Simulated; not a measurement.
The calculation used DFT PBE, scalar-relativistic, plane waves, PAW. Settings: cutoff 420 eV, Γ-centred meshes spaced at most about 0.3 Å⁻¹ (2π included), Gaussian smearing. No spin polarisation.

Temperature and zero-point effects are left out.

Two forms of Be3CdS4 were relaxed alike.

A.

```cif
data_structure
_symmetry_space_group_name_H-M 'P-43m'
_symmetry_Int_Tables_number 215
_cell_length_a 5.1515
_cell_length_b 5.1515
_cell_length_c 5.1515
_cell_angle_alpha 90.000
_cell_angle_beta 90.000
_cell_angle_gamma 90.000
_cell_volume 136.71
loop_
_atom_site_label
_atom_site_type_symbol
_atom_site_symmetry_multiplicity
_atom_site_Wyckoff_symbol
_atom_site_fract_x
_atom_site_fract_y
_atom_site_fract_z
_atom_site_occupancy
Be1 Be 3 c 0.00000 0.50000 0.50000 1
Cd1 Cd 1 a 0.00000 0.00000 0.00000 1
S1 S 4 e 0.72556 0.72556 0.27444 1
```

B.

```cif
data_structure
_symmetry_space_group_name_H-M 'P-4m2'
_symmetry_Int_Tables_number 115
_cell_length_a 3.5726
_cell_length_b 3.5726
_cell_length_c 10.5976
_cell_angle_alpha 90.000
_cell_angle_beta 90.000
_cell_angle_gamma 90.000
_cell_volume 135.27
loop_
_atom_site_label
_atom_site_type_symbol
_atom_site_symmetry_multiplicity
_atom_site_Wyckoff_symbol
_atom_site_fract_x
_atom_site_fract_y
_atom_site_fract_z
_atom_site_occupancy
Be1 Be 2 f 0.50000 0.50000 0.27586 1
Be2 Be 1 d 0.00000 0.00000 0.50000 1
Cd1 Cd 1 a 0.00000 0.00000 0.00000 1
S1 S 2 g 0.50000 0.00000 0.16712 1
S2 S 2 g 0.50000 0.00000 0.61177 1
```

**Question.** Which is lower in energy, and by how much?

**Answer.** B is lower, by 42 meV/atom. A has Be and Cd ordered on zinc blende sites, space group P-43m (No. 215), 17.1 Å³/atom and a gap of 3.25 eV on its mesh; B has Be and Cd ordered on zinc blende sites, space group P-4m2 (No. 115), 16.9 Å³/atom and a gap of 2.83 eV. In A, around Be lie 4 S at 2.17 Å; Cd has 4 S at 2.45 Å; around S lie 3 Be at 2.17 Å and 1 Cd at 2.45 Å. In B, Be on a site of symmetry 2mm has 4 S at 2.13–2.15 Å; Cd is surrounded by 4 S at 2.52 Å; around S on its first site lie 2 Be at 2.13 Å and 2 Cd at 2.52 Å; 2 more sites not described. Both come from invented guesses. The lowest form computed isn't among them: it has Be and Cd ordered on wurtzite sites, space group Pmn2_1 (No. 31), 16.9 Å³/atom and lies 16 meV/atom below the best shown.

Kohn–Sham gaps at this level usually fall short of measured ones. Cells relaxed within their symmetry can be saddle points. Some candidate types were left out of the draw beforehand, so a known form may be missing.
